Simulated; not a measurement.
**Li2Ca3Ru: relaxation step by step**

A trial structure of Li2Ca3Ru was built thus: random cell by space group and Wyckoff sites (P6/mmm, No. 191). The dimensions are guesses.

```
CELL_PARAMETERS angstrom
5.18040 0.00000 0.00000
-2.59020 4.48636 0.00000
0.00000 0.00000 5.20504
ATOMIC_POSITIONS crystal
Li 0.33333 0.66667 0.00000
Li 0.66667 0.33333 0.00000
Ca 0.50000 0.00000 0.50000
Ca 0.00000 0.50000 0.50000
Ca 0.50000 0.50000 0.50000
Ru 0.00000 0.00000 0.50000
```

Theory: DFT PBE, scalar-relativistic, plane waves, PAW. Cutoff 420 eV, Gaussian smearing, Γ-centred meshes. Cell and atoms relax first on a coarse mesh and then on a finer one. In between, the cell is made exact in the group found at 0.06 Å. In metals the finer mesh still leaves noise of several meV/atom or more. The steps can't lower the symmetry of their start. Collinear spin is switched on along the way, since trial moments persisted in a coarse test.

Steps on the 6×6×4 mesh (6 atoms, 9 steps). The free energy counts from the last step; the plane-wave basis is renewed at times, which shifts energy and pressure.

```tsv
step	ΔF (meV/atom)	V (Å³/atom)	P (GPa)
1	672.2	20.16	20.12
2	386.9	22.64	12.98
3	196.4	25.28	7.74
4	83.7	28.22	3.70
5	41.6	31.70	0.21
6	14.8	31.70	1.56
7	2.6	33.50	0.62
8	0.1	34.95	-0.04
9	0.0	34.95	-0.05
```

The relaxed structure, after a last relaxation on the converged mesh:

```cif
data_structure
_symmetry_space_group_name_H-M 'P 1'
_symmetry_Int_Tables_number 1
_cell_length_a 6.4731
_cell_length_b 6.4731
_cell_length_c 5.9435
_cell_angle_alpha 90.000
_cell_angle_beta 90.000
_cell_angle_gamma 120.000
_cell_volume 215.67
loop_
_atom_site_label
_atom_site_type_symbol
_atom_site_fract_x
_atom_site_fract_y
_atom_site_fract_z
_atom_site_occupancy
Li1 Li 0.33333 0.66667 0.00000 1
Li2 Li 0.66667 0.33333 0.00000 1
Ca1 Ca 0.50000 0.00000 0.50000 1
Ca2 Ca 0.00000 0.50000 0.50000 1
Ca3 Ca 0.50000 0.50000 0.50000 1
Ru1 Ru 0.00000 0.00000 0.50000 1
```

The symmetry stays P6/mmm (No. 191). The volume per atom grows by 78.3 %, from 20.2 to 35.9 Å³. The shortest distance goes from 2.59 Å (Ca–Ru and Ca–Ca) to 3.24 Å (Ca–Ru and Ca–Ca). The energy falls by about 0.70 eV/atom (the start's value is from the coarse mesh). Around Li lie 6 Ca at 3.51 Å and 3 Li at 3.74 Å; around Ca lie 4 Ca at 3.24 Å, 2 Ru at 3.24 Å and 4 Li at 3.51 Å; Ru has 6 Ca at 3.24 Å.

```yaml
Volume_per_atom: 35.95 Å³
Density: 1.81 g/cm³
Energy_over_the_elements: +0.85 eV/atom
Gap_on_the_6×6×6_mesh_of_the_6-atom_cell: 0 eV (a metal)
Net_moment_per_atom: 0.22 μB
Moment_by_site: Ru 1.4 μB
```

The zero of energy is the elements' standard structures at the same level; no fitted shifts are applied.

The last run used collinear spin and Gaussian smearing of 0.10 eV. The magnetic state reached may not be the lowest. Symmetry constrained the relaxation, so the result can be a saddle point. In all, the 4 runs took 4.9 min on 1 thread of Intel(R) Xeon(R) Platinum 8259CL CPU @ 2.50GHz (Skylake/Cascade Lake) (shared host). Another cell of Li2Ca3Ru relaxed alike but without spin, in Cmmm, lies 0.61 eV/atom lower, so this cell isn't the stable form at this level.
